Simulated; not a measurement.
Level of theory: DFT PBE, scalar-relativistic, plane waves, PAW. Settings: cutoff 420 eV, Γ-centred meshes spaced at most about 0.3 Å⁻¹, and about 0.25 Å⁻¹ or finer for metals (2π included), Gaussian smearing. No spin polarisation.

These are static total energies at zero pressure.

Compare these two cells of Be3AgRh4, each relaxed at this level.

A.

```yaml
crystal:
  lattice:
    - [-2.91423, 2.91423, 2.91423]
    - [2.91423, -2.91423, 2.91423]
    - [2.91423, 2.91423, -2.91423]
  atoms:
    - { symbol: Be, position: [0.00000, 0.50000, 0.50000] }
    - { symbol: Be, position: [0.50000, 0.00000, 0.50000] }
    - { symbol: Be, position: [0.50000, 0.50000, 0.00000] }
    - { symbol: Ag, position: [0.00000, 0.00000, 0.00000] }
    - { symbol: Rh, position: [0.50000, 0.50000, 0.50000] }
    - { symbol: Rh, position: [0.50000, 0.00000, 0.00000] }
    - { symbol: Rh, position: [0.00000, 0.00000, 0.50000] }
    - { symbol: Rh, position: [0.00000, 0.50000, 0.00000] }
```

B.

```yaml
crystal:
  lattice:
    - [2.75992, 0.00000, 0.00000]
    - [-1.37996, 2.39016, 0.00000]
    - [0.00000, 0.00000, 15.07482]
  atoms:
    - { symbol: Be, position: [0.00000, 0.00000, 0.50000] }
    - { symbol: Be, position: [0.00000, 0.00000, 0.27041] }
    - { symbol: Be, position: [0.00000, 0.00000, 0.72959] }
    - { symbol: Ag, position: [0.00000, 0.00000, 0.00000] }
    - { symbol: Rh, position: [0.33333, 0.66667, 0.84014] }
    - { symbol: Rh, position: [0.33333, 0.66667, 0.38627] }
    - { symbol: Rh, position: [0.66667, 0.33333, 0.15986] }
    - { symbol: Rh, position: [0.66667, 0.33333, 0.61373] }
```

Question: Which is lower in energy, and by how much?

Answer: B is lower, by 115 meV/atom. A has space group Im-3m (No. 229), 12.4 Å³/atom and no gap on its mesh; B has space group P-3m1 (No. 164), 12.4 Å³/atom and no gap. Counting all near atoms (those within 1.25 times the shortest distance at each site; a plus sign parts nearer from farther groups; a slash parts the counts of unlike sites), A has Be 8+6, Ag 8+6, Rh 8+6 and B has Be 6+6, Ag 12, Rh 3+6/6+6. In A, Be is surrounded by 8 Rh at 2.52 Å, 2 Ag at 2.91 Å and 4 Be at 2.91 Å; Ag is surrounded by 8 Rh at 2.52 Å and 6 Be at 2.91 Å; Rh is surrounded by 2 Ag at 2.52 Å, 6 Be at 2.52 Å and 6 Rh at 2.91 Å. In B, around Be on a site of symmetry -3m lie 6 Rh at 2.34 Å and 6 Be at 2.76 Å; around Ag lie 6 Ag at 2.76 Å and 6 Rh at 2.89 Å; around Rh on its first site lie 3 Be at 2.31 Å, 6 Rh at 2.76 Å and 3 Ag at 2.89 Å; 2 more sites not described. Both come from invented guesses. The lowest form computed isn't among them: it has space group P-6m2 (No. 187), 12.4 Å³/atom and lies 19 meV/atom below the best shown.

Cells relaxed within their symmetry can be saddle points. Some structure types and database cells were kept out of the candidates from the start, so a known form may be missing.
